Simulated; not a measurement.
Trial structure of Ga2B3Sb5, not yet relaxed:

```cif
data_structure
_symmetry_space_group_name_H-M 'P 1'
_symmetry_Int_Tables_number 1
_cell_length_a 14.0841
_cell_length_b 14.0841
_cell_length_c 14.0841
_cell_angle_alpha 164.058
_cell_angle_beta 164.058
_cell_angle_gamma 22.620
_cell_volume 210.73
loop_
_atom_site_label
_atom_site_type_symbol
_atom_site_fract_x
_atom_site_fract_y
_atom_site_fract_z
_atom_site_occupancy
Ga1 Ga 0.20000 0.20000 0.00000 1
Ga2 Ga 0.80000 0.80000 0.00000 1
B1 B 0.60000 0.60000 0.00000 1
B2 B 0.40000 0.40000 0.00000 1
B3 B 0.00000 0.00000 0.00000 1
Sb1 Sb 0.15000 0.65000 0.50000 1
Sb2 Sb 0.75000 0.25000 0.50000 1
Sb3 Sb 0.35000 0.85000 0.50000 1
Sb4 Sb 0.95000 0.45000 0.50000 1
Sb5 Sb 0.55000 0.05000 0.50000 1
```

Method: DFT PBE, scalar-relativistic, plane waves, PAW. Settings: cutoff 420 eV, Γ-centred mesh 6×6×6 on the computed 10-atom cell, Gaussian smearing of 0.10 eV; no spin polarisation.

Energies over the elements count from the elements' standard structures at the same level, with no fitted energy shifts.

Question: What does a single point on this coarse mesh give?

Answer: The pressure is 8.5 GPa (the mean over three directions, positive in compression), the largest force is 3.90 eV/Å, and the energy is +0.51 eV/atom against the elements. The shortest distance is 2.39 Å.

Question: How much does it gain on relaxing, and where does it end?

Answer: Relaxing gains about 0.22 eV/atom (the start's value is from the coarse mesh, so the gain is rough) in 10 ionic steps and ends at +0.28 eV/atom on the finer mesh. The symmetry stays I-4m2 (No. 119). The volume per atom grows by 6.8 %, from 21.1 to 22.5 Å³. The shortest distance goes from 2.39 Å (B–Sb and Ga–Sb) to 2.35 Å (B–Sb). Conventional cell: a = 3.960 Å, c = 28.705 Å. Around Ga lie 4 Sb at 2.59–2.61 Å; B on a site of symmetry 2mm has 4 Sb at 2.35 Å; around Sb on a site of symmetry 2mm lie 2 B at 2.35 Å and 2 Ga at 2.61 Å; 3 more sites not described.

The last run used a 14×14×14 mesh for its 10-atom cell and Gaussian smearing of 0.10 eV. These runs have no spin–orbit coupling, which can matter for Sb. The relaxation can't lower the symmetry of the start. A structure relaxed within its symmetry needn't be a true minimum.

Wall time of the runs with 10 atoms in the input, where recorded: PBE single point, 4.8 s; PBE cell relaxation (2 runs), 41 s to 4.4 min each. They ran on 4 threads of Intel Xeon 6975P-C (Granite Rapids). Launch command: `dft run input.yaml --threads 4 --pin off --max-ram 8192MiB --backend cpu --events-out ev --progress --plain --runs-dir out`. Each time covers all that its run computed. The hosts were shared, and the program was a development build.
